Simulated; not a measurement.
Computed with DFT PBE, scalar-relativistic, plane waves, PAW. Settings: cutoff 420 eV, Γ-centred meshes spaced at most about 0.3 Å⁻¹, and about 0.25 Å⁻¹ or finer for metals (2π included), Gaussian smearing. No spin polarisation.

Each guess is relaxed in cell and atoms at zero pressure, on a coarse mesh first where it starts far from rest and then on a converged one. The steps can't lower the symmetry of the start, but it can rise. Energies are static (0 K, no zero-point motion).

Two unrelaxed guesses for ZrSn2S3:

A.

```yaml
crystal:
  lattice:
    - [3.05053, 1.76123, 4.54882]
    - [-3.05053, 1.76123, 4.54882]
    - [0.00000, -3.52245, 4.54882]
  atoms:
    - { symbol: Zr, position: [0.00000, 0.00000, 0.00000] }
    - { symbol: Sn, position: [0.62707, 0.62707, 0.62707] }
    - { symbol: Sn, position: [0.37293, 0.37293, 0.37293] }
    - { symbol: S, position: [0.00000, 0.50000, 0.00000] }
    - { symbol: S, position: [0.50000, 0.00000, 0.00000] }
    - { symbol: S, position: [0.00000, 0.00000, 0.50000] }
```

B.

```yaml
crystal:
  lattice:
    - [-3.21451, 3.21451, 7.00428]
    - [3.21451, -3.21451, 7.00428]
    - [3.21451, 3.21451, -7.00428]
  atoms:
    - { symbol: Zr, position: [0.50000, 0.50000, 0.00000] }
    - { symbol: Sn, position: [0.75000, 0.25000, 0.50000] }
    - { symbol: Sn, position: [0.25000, 0.75000, 0.50000] }
    - { symbol: S, position: [0.18840, 0.18840, 0.00000] }
    - { symbol: S, position: [0.81160, 0.81160, 0.00000] }
    - { symbol: S, position: [0.00000, 0.00000, 0.00000] }
```

Question: Which guess leads to the lower structure, and by how much?

Answer: A ends lower, by 0.84 eV/atom. A: R-3m at 24.4 Å³/atom → R-3m at 24.0 Å³/atom; B: I4/mmm at 48.3 Å³/atom → I4/mmm at 25.8 Å³/atom. Counting S atoms around Sn and Zr (those within 1.25 times the shortest such distance or 1.15 times the sum of covalent radii, 1.27 where that leaves under three), the end of A has Zr 6, Sn 3 and the end of B has Zr 2, Sn 4. The end of B holds S–S units of three or more atoms (shortest 2.27 Å); in the end of A the shortest S–S distance is 3.51 Å. End of A. Conventional cell: a = 7.020 Å, c = 10.124 Å. Zr is surrounded by 6 S at 2.64 Å and 2 Sn at 3.44 Å; around Sn lie 3 S at 2.68 Å, 1 Sn at 3.24 Å and 1 Zr at 3.44 Å; around S lie 2 Zr at 2.64 Å and 2 Sn at 2.68 Å. End of B. Conventional cell: a = 5.733 Å, c = 9.416 Å. Around Zr lie 2 S at 2.44 Å; Sn has 4 S at 2.87 Å; S on a site of symmetry 4mm is surrounded by 1 S at 2.27 Å, 1 Zr at 2.44 Å and 4 Sn at 2.87 Å; 1 more site not described.

Ends held by symmetry can be saddle points. Neither end is the lowest form computed: that has space group P-3m1 (No. 164) and lies 222 meV/atom below the better end. Some types were kept out of the candidates beforehand, so the set may lack a known form.
